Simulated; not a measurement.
The calculation used an electronic-structure code, DFT PBE, scalar-relativistic, plane waves, PAW. Cutoff 420 eV, Γ-centred meshes of about 0.25 Å⁻¹ or finer for metals and 0.3 Å⁻¹ for insulators (2π included), Gaussian smearing. No spin polarisation.

All energies are static (0 K, no zero-point motion).

Compare these two cells of MgSi4N2, each relaxed at this level.

A.

```
CELL_PARAMETERS angstrom
2.84190 0.00000 0.00000
-1.42095 2.46116 0.00000
0.00000 0.00000 12.45545
ATOMIC_POSITIONS crystal
Mg 0.00000 0.00000 0.00000
Si 0.66667 0.33333 0.80909
Si 0.33333 0.66667 0.19091
Si 0.66667 0.33333 0.41614
Si 0.33333 0.66667 0.58386
N 0.66667 0.33333 0.65739
N 0.33333 0.66667 0.34261
```

B.

```
CELL_PARAMETERS angstrom
-3.02096 3.02096 2.55867
3.02096 -3.02096 2.55867
3.02096 3.02096 -2.55867
ATOMIC_POSITIONS crystal
Mg 0.00000 0.00000 0.00000
Si 0.22738 0.50000 0.72738
Si 0.50000 0.22738 0.72738
Si 0.50000 0.77262 0.27262
Si 0.77262 0.50000 0.27262
N 0.75000 0.25000 0.50000
N 0.25000 0.75000 0.50000
```

Question: Which is lower in energy, and by how much?

Answer: B is lower, by 7 meV/atom. A has space group P-3m1 (No. 164), 12.4 Å³/atom and no gap on its mesh; B has space group I4/mmm (No. 139), 13.3 Å³/atom and no gap. B holds Si–Si units of three or more atoms (shortest 2.33 Å); in A the shortest Si–Si distance is 2.66 Å, near bonding range too. The lower one is the more open, so pressure narrows the difference. In A, Mg is surrounded by 6 Mg at 2.84 Å and 6 Si at 2.89 Å; around Si on its first site lie 1 N at 1.89 Å, 6 Si at 2.84 Å and 3 Mg at 2.89 Å; N is surrounded by 4 Si at 1.88–1.89 Å; 1 more site not described. In B, Mg has 8 Si at 3.04 Å, 8 N at 3.28 Å and 8 Si at 3.32 Å; around Si lie 2 N at 1.88 Å, 2 Si at 2.33 Å, 1 Si at 2.75 Å, 2 Mg at 3.04 Å, 5 Si at 3.21–3.29 Å and 2 Mg at 3.32 Å; N has 4 Si at 1.88 Å, 2 N at 2.56 Å and 4 Mg at 3.28 Å. Both come from trial cells of a structure search, whose lowest cell (Immm, 15.1 Å³/atom) lies 224 meV/atom below the lower of the two.

The k mesh leaves some 4 meV/atom of noise in the energy of each metallic cell. Trial moments fell under 0.15 μB along the way in P-3m1 and I4/mmm; another start might hold them. Cells relaxed within their symmetry can be saddle points. Some types were kept out of the candidates beforehand, so the set may lack a known form.

Wall times with 7 atoms in the input, where recorded: PBE single point (4 runs), 9.9 to 11 s each; PBE cell relaxation (3 runs), 45 s to 2.4 min each. They ran on one thread of Arm Neoverse V1. Launch command: `dft run input.yaml --threads 1 --pin off --max-ram 2560MiB --backend cpu --events-out ev --progress --plain --runs-dir out`. Each time covers all that its run computed. The hosts were shared, and the program was a development build.
